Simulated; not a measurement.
# TiW2C3: competing structures

The calculation used DFT PBE, scalar-relativistic, plane waves, PAW. All cells share a 420 eV cutoff and Γ-centred k meshes spaced at most about 0.3 Å⁻¹ (about 0.25 or finer for metals, 2π included). Spin is collinear in cells that carry moments; the others ran without spin or lost their moments.

Formation energies are uncorrected and refer to the elements' standard structures at the same level.

All energies are static (0 K, no zero-point motion). Larger cells and other orderings weren't all tried, so the list isn't exhaustive. The k mesh leaves some 4 meV/atom of noise in the energy of each metallic cell. These runs have no spin–orbit coupling, which can matter for W. The reference form of C is held partly by dispersion forces, which this level lacks. Another magnetic order may lie lower.

Invented guesses were relaxed alike, and ends that match in structure, energy and magnetic state were merged. ΔE counts from the first row. Coordination counts C atoms around Ti and W (those within 1.25 times the shortest such distance or 1.15 times the sum of covalent radii). The ends were matched against large subsets of the Crystallography Open Database and the Materials Project, so a missing match doesn't prove that a structure is unreported.

```tsv
#	reached from	type and space group	atoms	Å³/atom	coordination	ΔE (meV/atom)	gap on mesh (eV)	moments	in databases
1	Ti and W ordered on rock salt sites	P-3m1 (No. 164)	6	10.4	Ti 6, W 6	0	0.00	none	no match
2	Ti and W ordered on tungsten carbide sites	P-6m2 (No. 187)	6	10.6	Ti 6, W 6	33	0.00	parallel, 0.3 μB	no match
3	Ti and W ordered on tungsten carbide sites	R32 (No. 155)	6	10.5	Ti 6, W 6	91	0.00	none	no match
4	Ti and W ordered on tungsten carbide sites	P-62m (No. 189)	6	10.6	Ti 6, W 6	101	0.00	none	no match
```

The lowest: Space group P-3m1 (No. 164), trigonal, a = 3.067 Å, c = 7.622 Å. Ti is surrounded by 6 C at 2.17 Å, 6 Ti at 3.07 Å and 6 W at 3.07 Å; around W lie 6 C at 2.17–2.20 Å, 9 W at 3.07–3.15 Å and 3 Ti at 3.07 Å; around C on a site of symmetry 3m lie 3 W at 2.17 Å and 3 Ti at 2.17 Å; C on a site of symmetry -3m is surrounded by 6 W at 2.20 Å. Its energy over the elements is −0.18 eV/atom. A negative formation energy is needed for stability but isn't enough: competing phases decide. An observed structure of this formula, if there is one, may be missing.

```
CELL_PARAMETERS angstrom
3.06741 0.00000 0.00000
-1.53370 2.65645 0.00000
0.00000 0.00000 7.62174
ATOMIC_POSITIONS crystal
Ti 0.00000 0.00000 0.00000
W 0.33333 0.66667 0.32924
W 0.66667 0.33333 0.67076
C 0.33333 0.66667 0.83496
C 0.66667 0.33333 0.16504
C 0.00000 0.00000 0.50000
```

The second: Space group P-6m2 (No. 187), hexagonal, a = 2.948 Å, c = 8.448 Å. Ti has 6 C at 2.24 Å, 2 W at 2.80 Å and 6 Ti at 2.95 Å; W has 6 C at 2.17–2.22 Å, 1 Ti at 2.80 Å and 7 W at 2.85–2.95 Å; C on a site of symmetry 3m is surrounded by 3 W at 2.17 Å and 3 Ti at 2.24 Å; C on a site of symmetry -6m2 is surrounded by 6 W at 2.22 Å. Counting C atoms around Ti and W, the first and the second both have Ti 6, W 6. Cells relaxed within their symmetry can be saddle points. Some candidate types were left out of the draw beforehand, so a known form may be missing.
